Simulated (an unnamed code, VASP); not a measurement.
**Two plane-wave programs on MgO2**

```xyz
6
Lattice="-2.1954 2.1954 2.6981 2.1954 -2.1954 2.6981 2.1954 2.1954 -2.6981" Properties=species:S:1:pos:R:3 pbc="T T T"
Mg    0.0000    0.0000    1.3490
Mg    0.0000    0.0000    4.0471
O     2.7232    0.5278    0.0000
O     1.6677    0.5278    2.6981
O    -0.5278    1.6677    2.6981
O     0.5278    1.6677    0.0000
```

Alike in both runs: functional PBE; k mesh 8 × 8 × 8; occupations gaussian, width 0.02 eV; no spin polarisation.

The unnamed code relaxed the structure, and its values are those at the end. VASP's run is a single point on that final structure, the one shown.

```csv
,VASP,unnamed code
version,VASP 6.6.1,unnamed code
potentials or method,"VASP PAW PBE potentials, release 64 (Mg, O)","scalar-relativistic, plane waves, PAW"
plane-wave cutoff (eV),520,420
valence electrons in the cell,28,44
```

|  | VASP | unnamed code | unnamed code less VASP |
| --- | --- | --- | --- |
| gap on the k mesh at the Fermi level (eV) | 2.78 | 2.81 | +0.033 |
| least direct gap on the mesh (eV) | 3.65 | 3.68 | +0.032 |
| pressure (GPa) | 4.1 | 4.5 | +0.36 |
| rms of the force components (eV/Å) | 0.084 | 0.001 | -0.0830 |

The functional is the same, so the differences come from potentials, cutoffs and numerics. The two sets of potentials don't hold the same shells in valence.

A k mesh can miss the band edges. PBE gaps usually lie below the measured ones, often by a third to a half.

How long it took:

- unnamed code: 28 s of wall time on 1 thread of an AMD EPYC 7R43 (Zen 3), started by `dft run input.yaml --threads 1 --pin off --max-ram 2560MiB --backend cpu --events-out ev --progress --plain --runs-dir out`.

Each time is that of a single run on a host shared with other jobs, which can slow it. The unnamed code's time covers its whole relaxation, of 5 steps. The unnamed code was a development build. These times show the scale of the cost.
